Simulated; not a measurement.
Method: DFT PBE, scalar-relativistic, plane waves, PAW. All cells share a 420 eV cutoff and Γ-centred k meshes spaced at most about 0.3 Å⁻¹ (about 0.25 or finer for metals, 2π included). No spin polarisation in the final relaxations.

All energies are static (0 K, no zero-point motion).

Compare these two cells of LaLuF2, each relaxed at this level.

1.

```yaml
crystal:
  lattice:
    - [3.51107, 0.00000, 0.00000]
    - [0.00000, 3.51107, 0.00000]
    - [0.00000, 0.00000, 7.12800]
  atoms:
    - { symbol: La, position: [0.50000, 0.50000, 0.00000] }
    - { symbol: Lu, position: [0.50000, 0.50000, 0.50000] }
    - { symbol: F, position: [0.00000, 0.00000, 0.00000] }
    - { symbol: F, position: [0.00000, 0.00000, 0.50000] }
```

2.

```yaml
crystal:
  lattice:
    - [4.12299, 0.00000, 0.00000]
    - [-2.06149, 3.57061, 0.00000]
    - [0.00000, 0.00000, 12.04164]
  atoms:
    - { symbol: La, position: [0.00000, 0.00000, 0.50000] }
    - { symbol: La, position: [0.00000, 0.00000, 0.00000] }
    - { symbol: Lu, position: [0.66667, 0.33333, 0.75000] }
    - { symbol: Lu, position: [0.33333, 0.66667, 0.25000] }
    - { symbol: F, position: [0.66667, 0.33333, 0.55989] }
    - { symbol: F, position: [0.33333, 0.66667, 0.05989] }
    - { symbol: F, position: [0.66667, 0.33333, 0.94011] }
    - { symbol: F, position: [0.33333, 0.66667, 0.44011] }
```

Question: Which would you expect to be lower, and how large is the difference?

Answer: Cell 2 is lower, by 0.45 eV/atom. Cell 1 has space group P4/mmm (No. 123), 22.0 Å³/atom and no gap on its mesh; cell 2 has space group P6_3/mmc (No. 194), 22.2 Å³/atom and no gap. Counting F atoms around La and Lu (those within 1.25 times the shortest such distance or 1.15 times the sum of covalent radii), cell 1 has La 4, Lu 4 and cell 2 has La 6, Lu 2. In cell 1, around La lie 4 F at 2.48 Å, 4 La at 3.51 Å and 2 Lu at 3.56 Å; Lu is surrounded by 4 F at 2.48 Å, 4 Lu at 3.51 Å and 2 La at 3.56 Å; around F on its first site lie 4 La at 2.48 Å; 1 more site not described. In cell 2, around La lie 6 F at 2.49 Å and 6 Lu at 3.84 Å; around Lu lie 2 F at 2.29 Å and 6 La at 3.84 Å; F is surrounded by 1 Lu at 2.29 Å, 3 La at 2.49 Å and 3 F at 2.78 Å. Both come from invented guesses.

Cells relaxed within their symmetry can be saddle points.

Cost: of two of the runs behind this (PBE cell relaxation; inputs of 4 to 8 atoms), the shorter took 2.5 min of wall time and the longer 3.8 min, on one thread of Intel Xeon at 2.7 GHz. Launch command: `dft run input.yaml --threads 1 --pin off --max-ram 2560MiB --backend cpu --events-out ev --progress --plain --runs-dir out`. The hosts were shared, so the times are rough. The program was a development build.
